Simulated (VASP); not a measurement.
## Mg₂Sn (strained antifluorite), PBE single-point calculation: the unnamed code's output and VASP's

```
CELL_PARAMETERS angstrom
0.00000 3.37994 3.44753
3.37994 0.00000 3.44753
3.37994 3.37994 0.00000
ATOMIC_POSITIONS crystal
Sn 0.00000 0.00000 0.00000
Mg 0.25000 0.25000 0.25000
Mg 0.75000 0.75000 0.75000
```

The unnamed code printed

```
SCF 1 converged in 6 iterations: F = -9872.362084 eV  dr2 = 2.59e-9
  greatest PAW one-centre occupation: 1.000 electrons in one spin orbital (limit 2), on the Mg atom at site 2 (counted from 0), in its partial waves of l = 0
NSCF: frozen V_eff on 7 k-points
SCF converged after 6 iterations
Free energy (F): -9872.362084 eV
Harris-Foulkes:  -9872.362084 eV  (|F-HF|=4.82e-9)
Internal energy: -9872.361801 eV  (E = F + TS)
E sigma→0 (E₀):  -9872.361942 eV
Entropy (-TS):   -0.000283 eV (-0.094 meV/atom)
Fermi energy:    6.795286 eV
--- Per-component energies (eV) ---
  E_band       = -833.138929
  E_kinetic    = 338.603754
  E_local      = -4414.953429  (includes V_loc(G=0)·N_el)
  E_nonlocal   = 159.052986
  E_hartree    = 1835.137223
  E_xc         = -439.472664
  E_vxc        = -169.799678  (∫ρ·V_xc dr)
  E_paw        = -4723.869419  (= ΣΔE_a)
  E_vpaw       = -416.317360  (= ΣTr[D̂ρ^β])
  E_aug_tail   = -0.000006  (compensation charges beyond the density's cutoff)
  E_ewald      = -2626.860245
  E_smearing   = -0.000283  (= −TS)
  E_closure    = 0.000000  (closes the sum)
  Σ components = -9872.362084   (vs F -9872.362084, Δ=0.00e0)
--- Forces (eV/Å), atoms counted from 1 ---
  atom   1  Sn     0.00000000     0.00000000     0.00000000
  atom   2  Mg     0.00000000    -0.00000000    -0.00000000
  atom   3  Mg    -0.00000000    -0.00000000     0.00000000
  max |Σ_I F_I| component: 4.16e-17 eV/Å
--- Stress (GPa, compression-positive) ---
        0.483143       0.000000      -0.000000
        0.000000       0.483143      -0.000000
       -0.000000      -0.000000      -0.442390
  P = ⅓ Tr σ = 0.1746 GPa (1.746 kbar)
--- Band table (eV; the first three rows and the last of 30) ---
  k-point 0: bands = ["-69.7249", "-69.7238", "-36.4821", "-36.4821", "-36.4795", "-36.4749", "-36.4749", "-36.4743", "-14.0996", "-14.0996", "-14.0960", "-14.0651", "-14.0606", "-2.1629", "6.7981", "6.8855", "6.8855", "8.1665", "8.9374", "8.9374", "9.0458"]
  k-point 1: bands = ["-69.7248", "-69.7239", "-36.4816", "-36.4816", "-36.4792", "-36.4754", "-36.4754", "-36.4746", "-14.0994", "-14.0989", "-14.0954", "-14.0649", "-14.0605", "-1.9439", "5.0160", "6.5215", "6.5993", "8.1459", "9.3774", "9.4109", "10.1812"]
  k-point 2: bands = ["-69.7246", "-69.7241", "-36.4803", "-36.4803", "-36.4782", "-36.4768", "-36.4767", "-36.4756", "-14.0991", "-14.0975", "-14.0941", "-14.0645", "-14.0603", "-1.3667", "3.0328", "6.1211", "6.2342", "7.6178", "9.2460", "9.3346", "11.0717"]
  k-point 29: bands = ["-69.7246", "-69.7241", "-36.4826", "-36.4826", "-36.4811", "-36.4744", "-36.4744", "-36.4729", "-14.0994", "-14.0939", "-14.0939", "-14.0668", "-14.0579", "-0.4601", "2.2176", "4.8493", "4.8493", "6.7943", "7.0926", "14.0211", "14.0211"]
```

Datasets and cutoffs are each program's own. VASP's cell holds 18 valence electrons and the unnamed code's 34. The unnamed code's stress includes a Pulay correction; VASP's doesn't.

What does VASP give for the same cell and level of theory?

gap between bands v and c -0.29 eV (bands overlap: a metal); least direct gap 1.27 eV; pressure 0.0 GPa.

From OUTCAR

```
k-points           NKPTS =     30   k-points in BZ     NKDIM =     30   number of bands    NBANDS=     16

   NELECT =      18.0000    total number of electrons

   dimension x,y,z NGX =    36 NGY =   36 NGZ =   36
   dimension x,y,z NGXF=    72 NGYF=   72 NGZF=   72

  energy-cutoff  :      520.00
  volume of cell :       78.77
      direct lattice vectors                 reciprocal lattice vectors
     0.000000000  3.379935282  3.447533988    -0.147931827  0.147931827  0.145031203
     3.379935282  0.000000000  3.447533988     0.147931827 -0.147931827  0.145031203
     3.379935282  3.379935282  0.000000000     0.147931827  0.147931827 -0.145031203

 k-points in reciprocal lattice and weights: KPOINTS created by Atomic Simulation Env
   0.00000000  0.00000000  0.00000000       0.005
   0.16666667  0.00000000  0.00000000       0.037
   0.33333333  0.00000000  0.00000000       0.037
   0.50000000  0.00000000  0.00000000       0.019
   0.16666667  0.16666667  0.00000000       0.009
   0.33333333  0.16666667  0.00000000       0.037
   0.50000000  0.16666667  0.00000000       0.037
  -0.33333333  0.16666667  0.00000000       0.037
   ...

 E-fermi :   4.0881

 k-point     1 :       0.0000    0.0000    0.0000
  band No.  band energies     occupation
      1     -16.8080      2.00000
      2     -16.8080      2.00000
      3     -16.8047      2.00000
      4     -16.7724      2.00000
      5     -16.7684      2.00000
      6      -4.8695      2.00000
      7       4.0945      0.84181
      8       4.1822      0.01802
      9       4.1822      0.01802
     10       5.4561      0.00000
     11       6.2283      0.00000
     12       6.2283      0.00000
     13       6.3373      0.00000
     14       8.0428      0.00000
     15       9.4501      0.00000
     16       9.6798      0.00000

 k-point     2 :       0.1667    0.0000    0.0000
  band No.  band energies     occupation
      1     -16.8077      2.00000
      2     -16.8072      2.00000
      3     -16.8041      2.00000
      4     -16.7722      2.00000
      5     -16.7684      2.00000
      6      -4.6511      2.00000
      7       2.3089      2.00000
      8       3.8168      2.00000
      9       3.8947      1.99987
     10       5.4349      0.00000
     11       6.6694      0.00000
     12       6.7032      0.00000
     13       7.4725      0.00000
     14       8.4513      0.00000
     15       8.5887      0.00000
     16       9.0137      0.00000

 k-point     3 :       0.3333    0.0000    0.0000
  band No.  band energies     occupation
      1     -16.8072      2.00000
      2     -16.8057      2.00000
      3     -16.8027      2.00000
      4     -16.7718      2.00000
      5     -16.7682      2.00000
      6      -4.0754      2.00000
      7       0.3240      2.00000
      8       3.4152      2.00000
      9       3.5284      2.00000
     10       4.9064      0.00000
     11       6.5395      0.00000
     12       6.6279      0.00000
     13       8.3659      0.00000
     14       9.2658      0.00000
     15       9.3392      0.00000
     16       9.6414      0.00000

 k-point     4 :       0.5000    0.0000    0.0000
  band No.  band energies     occupation
      1     -16.8070      2.00000
      2     -16.8050      2.00000
      3     -16.8020      2.00000
      4     -16.7716      2.00000
      5     -16.7681      2.00000
      6      -3.6370      2.00000
      7      -0.6027      2.00000
      8       3.2649      2.00000
      9       3.3942      2.00000
     10       4.7249      0.00000
     11       6.3086      0.00000
     12       6.4005      0.00000
     13       8.0618      0.00000
     14      10.8699      0.00000
     15      11.0404      0.00000
     16      11.5434      0.00000

 k-point     5 :       0.1667    0.1667    0.0000
  band No.  band energies     occupation
      1     -16.8065      2.00000
      2     -16.8065      2.00000
      3     -16.8055      2.00000
      4     -16.7728      2.00000
      5     -16.7678      2.00000
      6      -4.5838      2.00000
      7       2.4572      2.00000
      8       3.3380      2.00000
      9       3.3380      2.00000
     10       5.3525      0.00000
     11       6.5210      0.00000
     12       7.5267      0.00000
     13       7.5267      0.00000
     14       7.7706      0.00000
     15       9.6001      0.00000
     16       9.9699      0.00000

 k-point     6 :       0.3333    0.1667    0.0000
  band No.  band energies     occupation
      1     -16.8059      2.00000
      2     -16.8050      2.00000
      3     -16.8047      2.00000
      4     -16.7728      2.00000
      5     -16.7674      2.00000
      6      -4.1227      2.00000
      7       0.9372      2.00000
      8       2.5984      2.00000
      9       2.9488      2.00000
     10       5.3488      0.00000
     11       6.5638      0.00000
     12       7.0877      0.00000
     13       7.8878      0.00000
     14       9.9337      0.00000
     15      10.0871      0.00000
     16      10.1274      0.00000

 ...

  Total        0.1734596      0.1734596     -0.2870703      0.0000000      0.0000000     -0.0000000
  in kB        3.5282042      3.5282042     -5.8390677      0.0000000      0.0000000     -0.0000000
  external PRESSURE =       0.4057802 kB  Pullay stress =       0.0000000 kB

 POSITION                                       TOTAL-FORCE (eV/Angst)
 -----------------------------------------------------------------------------------
      0.00000      0.00000      0.00000         0.000000     -0.000000      0.000000
      1.68997      1.68997      1.72377        -0.000000      0.000000      0.000000
      5.06990      5.06990      5.17130        -0.000000      0.000000     -0.000000
 -----------------------------------------------------------------------------------
    total drift:                               -0.000000      0.000000      0.000000

  FREE ENERGIE OF THE ION-ELECTRON SYSTEM (eV)
  ---------------------------------------------------
  free  energy   TOTEN  =        -7.4038010967 eV

  energy  without entropy=       -7.4035236862  energy(sigma->0) =       -7.40366239
```

Timing: the PBE single point behind this (3 atoms in its input) needed 37 s on one MPI rank of Intel Xeon Platinum 8488C. Command: `mpirun -np 1 vasp_std`. The host was shared, so the time is rough.
